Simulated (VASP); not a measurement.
A run of VASP 6.6.1 is set up as follows.

File INCAR:

```
PREC = Accurate ; ENCUT = 600
EDIFF = 1E-6 ; ISMEAR = 0
SIGMA = 0.02 ; LREAL = False
LASPH = True ; NELM = 80
ALGO = Fast ; ISIF = 3
LWAVE = False ; LCHARG = False
GGA = CA ; IBRION = 2
NSW = 60 ; EDIFFG = -0.01
LATTICE_CONSTRAINTS = .FALSE. .FALSE. .TRUE.
```

Contents of KPOINTS:

```
Automatic mesh
0
Gamma
  8 5 7
```

POSCAR

```
BP
1.0
    3.1958207093      0.0000000000      0.0000000000
    0.0000000000      4.5195729900      0.0000000000
    0.0000000000      0.0000000000      3.2154104401
B P
2 2
Direct
    0.0000000000      0.0000000000      0.0000000000
    0.5000000000      0.5000000000      0.5000000000
    0.0000000000      0.2500000000      0.5000000000
    0.5000000000      0.7500000000      0.0000000000
```

Potentials or basis: VASP PAW LDA potentials, release 64 (B, P).

Run with:

```console
$ cat potpaw_LDA.64/B/POTCAR potpaw_LDA.64/P/POTCAR > POTCAR
$ mpirun -np 1 vasp_std > vasp.out
```

Predict the relaxed cell.

a = 3.196 Å, b = 4.520 Å, c = 3.170 Å, α = 90.00°, β = 90.00°, γ = 90.00°.

What does it give for the relaxed volume?

11.45 Å³/atom.

Step by step:
| step | energy change (eV) | largest force (eV/Å) | pressure (GPa) | volume (Å³) |
| --- | --- | --- | --- | --- |
| 1 | 0.0000 | 0.0438 | -4.36 | 46.44 |
| 2 | -0.0077 | 0.1940 | -0.89 | 45.50 |
| 3 | -0.0113 | 0.1045 | -2.18 | 45.83 |
| 4 | -0.0118 | 0.0600 | -1.92 | 45.76 |
| 5 | -0.0120 | 0.0004 | -2.01 | 45.79 |

Run time: the LDA cell relaxation behind this (4 atoms in its input) took 1.8 min of wall time on one MPI rank of AMD EPYC 7R13 (Zen 3). The host was shared, so the time is rough.
